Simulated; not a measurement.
This RbHg6 structure is the end of a relaxation. The cell was found from a structure generator's guess, not taken from experiment.

All numbers below come from DFT PBE, scalar-relativistic, plane waves, PAW. Cutoff 420 eV, Γ-centred mesh, Gaussian smearing, no spin polarisation.

```xyz
7
Lattice="0.0000 5.0881 5.0881 5.0881 0.0000 5.0881 5.0881 5.0881 0.0000" Properties=species:S:1:pos:R:3 pbc="T T T"
Rb    0.0000    0.0000    0.0000
Hg    2.5440    2.5440    5.0881
Hg    2.5440    5.0881    2.5440
Hg    2.5440    2.5440    0.0000
Hg    2.5440    0.0000    2.5440
Hg    5.0881    2.5440    2.5440
Hg    0.0000    2.5440    2.5440
```

Formation energies are uncorrected and refer to the elements' standard structures at the same level. The references include crystalline Hg.

Q: What space group does it have?

A: Fm-3m (No. 225). Conventional cell: a = 10.176 Å. Around Rb lie 12 Hg at 3.60 Å; Hg is surrounded by 8 Hg at 3.60 Å and 2 Rb at 3.60 Å.

Q: What is its formation energy per atom?

A: −0.10 eV/atom. A negative formation energy is needed for stability but isn't enough: competing phases decide.

Q: Is it a metal?

A: Yes, bands cross the Fermi level on the 6×6×6 mesh.

The last run used a 6×6×6 mesh for its 7-atom cell and Gaussian smearing of 0.10 eV. Spin–orbit coupling, which can matter for Hg, is left out. A structure relaxed within its symmetry needn't be a true minimum.

Wall times with 7 atoms in the input, where recorded: PBE single point, 1.3 s; PBE cell relaxation, 4.9 s. They ran on 4 threads of Intel Xeon 6975P-C (Granite Rapids). Launch command: `dft run input.yaml --threads 4 --pin off --max-ram 8192MiB --backend cpu --events-out ev --progress --plain --runs-dir out`. This isn't a like-for-like benchmark. The hosts were shared, so the times are rough. The program was a development build.
